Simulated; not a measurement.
# YN: phonon heat capacity and phonon entropy against temperature

Results calculated with an electronic-structure code, not measured. Plane-wave density functional theory, PAW datasets, Gaussian smearing 0.05 eV: harmonic lattice thermodynamics at fixed volume from displacements in the supercell given; kB is Boltzmann's constant.

Structure of every row (space group F-43m, No. 216):
```
CELL_PARAMETERS angstrom
0.00000 2.61340 2.61340
2.61340 0.00000 2.61340
2.61340 2.61340 0.00000
ATOMIC_POSITIONS crystal
Y 0.00000 0.00000 0.00000
N 0.25000 0.25000 0.25000
```

Settings of every row: paw set soft_2; functional PBEsol; spin treatment none; moment partition spheres; spin axis none; wave cutoff 420 eV; SCF start atoms; lower state search light; symmetry use detected; k mesh of unit cell 9x9x9; supercell 3x3x3.

Atom first moment, atom hubbard u: 0 on all atoms.

Limits: the cell comes from a prototype or a list of computed structures and needn't be the stable phase.

| row | temperature (K) | phonon heat capacity (kB per atom) | phonon entropy (kB per atom) | phonon free energy (meV per atom) |
| --- | --- | --- | --- | --- |
| 1 | 200 | 1.98 | 1.782 | 44.68 |
| 2 | 300 | 2.43 | 2.681 | 25.32 |
| 3 | 400 | 2.648 | 3.414 | -1.05 |
| 4 | 500 | 2.764 | 4.018 | -33.15 |
| 5 | 600 | 2.832 | 4.529 | -70.04 |
| 6 | 700 | 2.875 | 4.969 | -111 |
| 7 | 800 | ? | ? | ? |
| 8 | 900 | 2.923 | 5.698 | -203.17 |
| 9 | 1000 | 2.937 | 6.007 | -253.62 |

Question: what phonon heat capacity and phonon entropy should row 7 give?

Worked fit of phonon heat capacity. At high temperature a harmonic heat capacity falls short of its limit by a term in 1/T², so take t = (100 K / T)². The shown rows have t = 0.25, 0.11111, 0.0625, 0.04, 0.02778, 0.02041, 0.01235, 0.01. Least squares give phonon heat capacity = 2.9932 − 5.9494 × t + 7.594 × t² kB per atom; a straight line predicts inner rows, each left out in turn, worse (root mean square 0.043 against 0.0054 kB per atom). The rows lie off it by 0.000, 0.004, -0.003, -0.003, -0.002, 0.000, 0.002, 0.003, a smooth pattern that one more power would take up: the form is only approximate. The constant, 2.9932 kB per atom, is to be held against the harmonic limit of 3 k_B an atom. The withheld row has t = 0.01562, so the fit gives 2.9932 − 5.9494 × (0.01562) + 7.594 × (0.01562)² = 2.902 kB per atom.

The calculation gave 2.903 kB per atom. The fit lies 0.001 kB per atom (0.1 % of the column's range) below it, one unit of the last digit.

Worked fit of phonon entropy. Entropy rises as the heat capacity times the change of ln T, so take t = ln(T / 300 K). The shown rows have t = -0.4055, 0, 0.2877, 0.5108, 0.6931, 0.8473, 1.0986, 1.204. Least squares give phonon entropy = 2.7044 + 2.41992 × t + 0.27774 × t² kB per atom; a straight line predicts inner rows, each left out in turn, worse (root mean square 0.068 against 0.018 kB per atom). The rows lie off it by 0.013, -0.023, -0.010, 0.005, 0.014, 0.015, 0.000, -0.014 (root mean square 0.013 kB per atom), a smooth pattern that one more power would take up: the form is only approximate. The slope at t = 0, 2.42 kB per atom, estimates the heat capacity at 300 K. The withheld row has t = 0.9808, so the fit gives 2.7044 + 2.41992 × (0.9808) + 0.27774 × (0.9808)² = 5.345 kB per atom.

The calculation gave 5.355 kB per atom. The fit lies 0.010 kB per atom (0.24 % of the column's range) below it; its largest miss of a shown row is 0.023 kB per atom.

The other values of row 7: phonon free energy -155.52 meV per atom.

The PBEsol phonon run behind this took 3.2 min of wall time on 4 threads of Arm Neoverse V1, with a peak memory of 5.1 GiB. The command was `dft run input.yaml --threads 4 --pin off --max-ram 8192MiB --backend cpu --events-out ev --progress --plain --runs-dir out`. The host was shared, and the program was a development build.
